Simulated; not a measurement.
MgSe, 2 atoms in the cell. Symmetry: Pmmm, No. 47, orthorhombic system. The conventional cell has a = 3.054 Å, b = 3.112 Å, c = 4.877 Å, α = 90.00°, β = 90.00°, γ = 90.00°. Mg (site symmetry mmm) has 4 Se at 2.89 Å and 4 Mg at 3.05 to 3.11 Å as nearest neighbours. Se (site symmetry mmm) has 4 Mg at 2.89 Å and 4 Se at 3.05 to 3.11 Å as nearest neighbours. The cell was built by a generator and needn't be a form met in nature.

```yaml
Program: an electronic-structure code
Task: band structure
Functional: RPBE
Potentials_or_basis: built-in PAW
Cutoff: "420 eV (not typed: the program's choice for these potentials)"
k_mesh: 9 × 9 × 6
Occupations: fermi-dirac, width 0.05 eV
Spin: no spin polarisation
Path: "[[\"G\", \"X\", \"S\", \"Y\", \"G\", \"Z\", \"U\", \"R\", \"T\", \"Z\"], [\"Y\", \"T\"], [\"U\", \"X\"], [\"S\", \"R\"]]"
Points_for_each_segment_of_the_path: 14
```

Potentials or basis: built-in PAW.

Launch:

```console
$ dft run input.yaml --threads 2 --pin off --max-ram 5632MiB --backend cpu --events-out ev --progress --plain --runs-dir out
```

Hardware: 2 threads of Arm Neoverse V2, on a shared host.

Task: How long does it take, and how much memory?

Result: Run time: 4 s on 2 threads of Arm Neoverse V2, with other jobs on the host, peak memory 0.35 GiB. Counts: scf iterations 7, plane waves 893, k points 100, bands 19.
